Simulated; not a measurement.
The calculation used DFT PBE, scalar-relativistic, plane waves, PAW. All cells share a 420 eV cutoff and Γ-centred k meshes spaced at most about 0.3 Å⁻¹ (about 0.25 or finer for metals, 2π included). Collinear spin in cells that started with moments and kept them past the coarse steps, no spin elsewhere.

These are static total energies at zero pressure. All come from trial cells, and lower structures may exist.

**Question.** Which of these relaxed structures of ZrTiS3 is the lowest in energy?
A.

```
CELL_PARAMETERS angstrom
4.62337 0.00000 0.00000
0.00000 4.62337 0.00000
0.00000 0.00000 4.62337
ATOMIC_POSITIONS crystal
Zr 0.00000 0.00000 0.00000
Ti 0.50000 0.50000 0.50000
S 0.00000 0.50000 0.50000
S 0.50000 0.00000 0.50000
S 0.50000 0.50000 0.00000
```

B.

```
CELL_PARAMETERS angstrom
4.29452 0.00000 0.00000
0.00000 4.29452 0.00000
0.00000 0.00000 6.02601
ATOMIC_POSITIONS crystal
Zr 0.50000 0.50000 0.59536
Ti 0.00000 0.00000 0.01933
S 0.50000 0.00000 0.83621
S 0.00000 0.50000 0.83621
S 0.00000 0.00000 0.40289
```

C.

```
CELL_PARAMETERS angstrom
7.97376 0.00000 0.00000
0.00000 3.72677 3.03071
0.00000 -3.72677 3.03071
ATOMIC_POSITIONS crystal
Zr 0.75000 0.44900 0.62199
Zr 0.25000 0.62199 0.44900
Ti 0.00000 0.98087 0.98087
Ti 0.50000 0.98087 0.98087
S 0.56052 0.84480 0.47055
S 0.93948 0.84480 0.47055
S 0.43948 0.47055 0.84480
S 0.06052 0.47055 0.84480
S 0.75000 0.25081 0.08323
S 0.25000 0.08323 0.25081
```

D.

```
CELL_PARAMETERS angstrom
4.60711 0.00000 0.00000
0.00000 4.60711 0.00000
0.00000 0.00000 4.60711
ATOMIC_POSITIONS crystal
Zr 0.50000 0.50000 0.50000
Ti 0.00000 0.00000 0.00000
S 0.00000 0.50000 0.00000
S 0.00000 0.00000 0.50000
S 0.50000 0.00000 0.00000
```

**Answer.** C. It has space group Ama2 (No. 40); the next, B, with space group P4mm (No. 99), lies 0.32 eV/atom higher. Largest moments: C no spin, B 0.8 μB, A 1.0 μB, D no spin. Counting S atoms around Ti and Zr (those within 1.25 times the shortest such distance or 1.15 times the sum of covalent radii), the lowest has Zr 6, Ti 6 and the next has Zr 4, Ti 5.

For metals, differences of a few meV/atom aren't resolved. Another magnetic order may lie lower. Cells relaxed within their symmetry can be saddle points. The Ama2 cell of ZrTiS3 came from shaking the Pm-3m one. Some candidate types were left out of the draw beforehand, so a known form may be missing.

Cost: 4 of the runs behind this (PBE cell relaxation; inputs of 5 to 10 atoms) needed 6.5 s to 2.1 min of wall time each, on one thread of AMD EPYC 9R45 (Zen 5). Launch command: `dft run input.yaml --threads 1 --pin off --max-ram 2560MiB --backend cpu --events-out ev --progress --plain --runs-dir out`. The hosts were shared with other jobs. The program was a development build.
